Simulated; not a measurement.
All numbers below come from DFT PBE, scalar-relativistic, plane waves, PAW. All cells share a 420 eV cutoff and Γ-centred k meshes spaced at most about 0.3 Å⁻¹ (about 0.25 or finer for metals, 2π included). Spin is collinear in cells that carry moments; the others ran without spin or lost their moments.

All energies are static (0 K, no zero-point motion).

**Question.** Which of these relaxed structures of Li4TaO is the lowest in energy?
A.
(parallel moments up to 0.7 μB)
Space group P4/mmm (No. 123). a = 7.310 Å, b = 7.310 Å, c = 3.929 Å, α = 90.00°, β = 90.00°, γ = 90.00°
```json
{"atom": "Li", "site": "4n", "symmetry": "m2m.", "x": "0.7963", "y": "0.5000", "z": "0.0000"}
{"atom": "Ta", "site": "1d", "symmetry": "4/mmm", "x": "0.5000", "y": "0.5000", "z": "0.5000"}
{"atom": "O", "site": "1c", "symmetry": "4/mmm", "x": "0.5000", "y": "0.5000", "z": "0.0000"}
```

B.
(no moments)
Space group P4/mmm (No. 123). a = 2.667 Å, b = 2.667 Å, c = 13.264 Å, α = 90.00°, β = 90.00°, γ = 90.00°
```json
{"atom": "Li", "site": "2h", "symmetry": "4mm", "x": "0.5000", "y": "0.5000", "z": "0.3226"}
{"atom": "Li", "site": "2h", "symmetry": "4mm", "x": "0.5000", "y": "0.5000", "z": "0.9288"}
{"atom": "Ta", "site": "1b", "symmetry": "4/mmm", "x": "0.0000", "y": "0.0000", "z": "0.5000"}
{"atom": "O", "site": "1a", "symmetry": "4/mmm", "x": "0.0000", "y": "0.0000", "z": "0.0000"}
```

**Answer.** B. The other, A, lies 0.45 eV/atom higher. Counting Li or Ta atoms around O (for each partner element, those within 1.25 times its shortest distance or 1.15 times the sum of covalent radii, where it is the nearest in units of that sum or under 1.3; a plus sign parts groups by distance over the sum of covalent radii): B has O 8; A has O 2+4. Both come from invented guesses.

Spin–orbit coupling, which can matter for Ta, is left out. A magnetic state wasn't ruled out in cells without spin, among them P4/mmm at 15.7 Å³/atom. The magnetic state reached may not be the lowest. Cells relaxed within their symmetry can be saddle points. Some types were kept out of the candidates beforehand, so the set may lack a known form.
